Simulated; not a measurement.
# NbHg3Sb4, before and after

A trial structure of NbHg3Sb4 was built thus: species swapped into a database cell of Ca4Cd3Au (P4/mmm, No. 123), with Sb on the Ca sites, Hg on the Cd sites and Nb on the Au sites. The dimensions are guesses.

start.cif

```cif
data_structure
_symmetry_space_group_name_H-M 'P 1'
_symmetry_Int_Tables_number 1
_cell_length_a 4.0835
_cell_length_b 4.0835
_cell_length_c 15.1510
_cell_angle_alpha 90.000
_cell_angle_beta 90.000
_cell_angle_gamma 90.000
_cell_volume 252.64
loop_
_atom_site_label
_atom_site_type_symbol
_atom_site_fract_x
_atom_site_fract_y
_atom_site_fract_z
_atom_site_occupancy
Nb1 Nb 0.00000 0.00000 0.00000 1
Hg1 Hg 0.00000 0.00000 0.24937 1
Hg2 Hg 0.00000 0.00000 0.50000 1
Hg3 Hg 0.00000 0.00000 0.75063 1
Sb1 Sb 0.50000 0.50000 0.11783 1
Sb2 Sb 0.50000 0.50000 0.37379 1
Sb3 Sb 0.50000 0.50000 0.62621 1
Sb4 Sb 0.50000 0.50000 0.88217 1
```

Level of theory: DFT PBE, scalar-relativistic, plane waves, PAW. Cutoff 420 eV, Gaussian smearing, Γ-centred meshes. Cell and atoms relax first on a coarse mesh, the cell is then made exact in the group found at 0.06 to 0.08 Å, and last on a converged mesh; the steps can't lower the symmetry of their start. No spin polarisation.

end.cif

```cif
data_structure
_symmetry_space_group_name_H-M 'P 1'
_symmetry_Int_Tables_number 1
_cell_length_a 3.6957
_cell_length_b 3.6957
_cell_length_c 14.4217
_cell_angle_alpha 90.000
_cell_angle_beta 90.000
_cell_angle_gamma 90.000
_cell_volume 196.97
loop_
_atom_site_label
_atom_site_type_symbol
_atom_site_fract_x
_atom_site_fract_y
_atom_site_fract_z
_atom_site_occupancy
Nb1 Nb 0.00000 0.00000 0.00000 1
Hg1 Hg 0.00000 0.00000 0.23417 1
Hg2 Hg 0.00000 0.00000 0.50000 1
Hg3 Hg 0.00000 0.00000 0.76583 1
Sb1 Sb 0.50000 0.50000 0.10227 1
Sb2 Sb 0.50000 0.50000 0.36309 1
Sb3 Sb 0.50000 0.50000 0.63691 1
Sb4 Sb 0.50000 0.50000 0.89773 1
```

The symmetry stays P4/mmm (No. 123). The volume per atom shrinks by 22.0 %, from 31.6 to 24.6 Å³. The shortest distance goes from 3.39 Å (Nb–Sb) to 2.95 Å (Sb–Sb).

| Quantity | Value |
| --- | --- |
| Volume per atom | 24.62 Å³ |
| Density | 9.96 g/cm³ |
| Energy over the elements | +0.12 eV/atom |
| Gap on the 8×8×2 mesh of the 8-atom cell | 0 eV (a metal) |

Energies over the elements count from the elements' standard structures at the same level, with no fitted energy shifts. The references include crystalline Hg. The separate elements lie lower, so it is unstable against them.

The last run used Gaussian smearing of 0.10 eV. These runs have no spin–orbit coupling, which can matter for Hg and Sb. Symmetry constrained the relaxation, so the result can be a saddle point.

Wall times with 8 atoms in the input, where recorded: PBE single point, 72 s; PBE cell relaxation (2 runs), 54 s to 3.3 min each. They ran on one thread of Arm Neoverse V1. Launch command: `dft run input.yaml --threads 1 --pin off --max-ram 2560MiB --backend cpu --events-out ev --progress --plain --runs-dir out`. Each time covers all that its run computed. The hosts were shared with other jobs. The program was a development build.
